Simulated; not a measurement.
Method: DFT PBE, scalar-relativistic, plane waves, PAW, and for the lanthanide a 4f-in-core norm-conserving potential. Settings: cutoff 690 eV, Γ-centred meshes spaced at most about 0.3 Å⁻¹, and about 0.25 Å⁻¹ or finer for metals (2π included), Gaussian smearing. No spin polarisation.

Temperature and zero-point effects are left out.

Question: Order these relaxed structures of TmPt2 by energy, lowest first, with the energy over the lowest of them.
A. Space group I4/mmm (No. 139), tetragonal, a = 3.541 Å, c = 9.019 Å. Tm has 10 Pt at 2.91–3.03 Å and 4 Tm at 3.54 Å; around Pt lie 5 Tm at 2.91–3.03 Å, 5 Pt at 2.94–2.96 Å and 4 Pt at 3.54 Å.
B. Space group P6/mmm (No. 191), hexagonal, a = 4.428 Å, c = 3.580 Å. Tm has 12 Pt at 3.12 Å and 2 Tm at 3.58 Å; Pt has 3 Pt at 2.56 Å and 6 Tm at 3.12 Å.
C. Space group Fd-3m (No. 227), cubic, a = 7.637 Å. Tm has 12 Pt at 3.17 Å and 4 Tm at 3.31 Å; Pt has 6 Pt at 2.70 Å and 6 Tm at 3.17 Å.

Answer: C (0 meV/atom), B (152 meV/atom), A (190 meV/atom). Forms: C cubic Laves (C15) type, Fd-3m; B P6/mmm; A MoSi2 (C11b) type, I4/mmm. Counting all near atoms (those within 1.25 times the shortest distance at each site; a plus sign parts nearer from farther groups): C has Tm 16, Pt 6+6; B has Tm 12+2, Pt 3+6; A has Tm 10+4, Pt 10+4. Origin: A and B, invented; C, reached from a cell as deposited in COD, among other starts.

Spin–orbit coupling, which can matter for Pt, is left out. Cells relaxed within their symmetry can be saddle points. Some candidate types were left out of the draw beforehand, so a known form may be missing.

The lanthanide is trivalent by construction, without f bands, f moments or other valences.
